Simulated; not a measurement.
**GeBr2: quadrupole couplings from first principles**

```yaml
crystal:
  lattice:
    - [4.07077, 0.00000, 0.00000]
    - [-2.03538, 3.52539, 0.00000]
    - [0.00000, 0.00000, 7.28192]
  atoms:
    - { symbol: Ge, position: [0.00000, 0.00000, 0.00000] }
    - { symbol: Br, position: [0.33333, 0.66667, 0.22050] }
    - { symbol: Br, position: [0.66667, 0.33333, 0.77950] }
```

Atoms are numbered in the order listed.

Conventional cell: a = 4.071 Å, b = 4.071 Å, c = 7.282 Å, α = 90.00°, β = 90.00°, γ = 120.00°. Around Ge (atom 1) lie 6 Br at 2.85 Å. Br (atom 2) is surrounded by 3 Ge at 2.85 Å.

The cell was built from the CdI2 type and relaxed in the same program, and has space group P-3m1; it needn't be a known or the stable phase.

All numbers are computed: DFT, PBE, all-electron PAW with datasets made for the crystal, scalar-relativistic; DFT, PBE, PAW with the program's default frozen-core files, scalar-relativistic.

For the crystal-made all-electron datasets (AE datasets): a Γ-centred 12×12×7 k mesh, Fermi–Dirac smearing of 0.05 eV, cutoff 160 eV (chosen by the program for this cell), no spin polarisation. PAW takes a cutoff of 420 eV at this cell. The runs share mesh, smearing and spin set-up.

Vzz is the principal value of largest size of the traceless field-gradient tensor, in 10²¹ V/m², and η = (Vxx − Vyy)/Vzz with |Vzz| ≥ |Vyy| ≥ |Vxx|.

```tsv
site	site symmetry	Vzz (η), AE datasets	Vzz (η), PAW
Ge1	-3m.	0.62 (η = 0.00)	0.61 (η = 0.00)
Br2	3m.	-0.67 (η = 0.00)	-0.69 (η = 0.00)
```

The Cartesian tensor at Br2 from AE datasets, in 10²¹ V/m²:

```
 0.33  0.00  0.00
 0.00  0.33  0.00
 0.00  0.00 -0.67
```

Of two timed runs behind this (inputs of 3 atoms), the shorter took 43 s of wall time and the longer 44 s, on one thread (processor not recorded). Launch command: `dft run input.yaml --threads 1 --pin off --max-ram 3072MiB --backend cpu --events-out ev --progress --plain --runs-dir out`. The program was a development build.
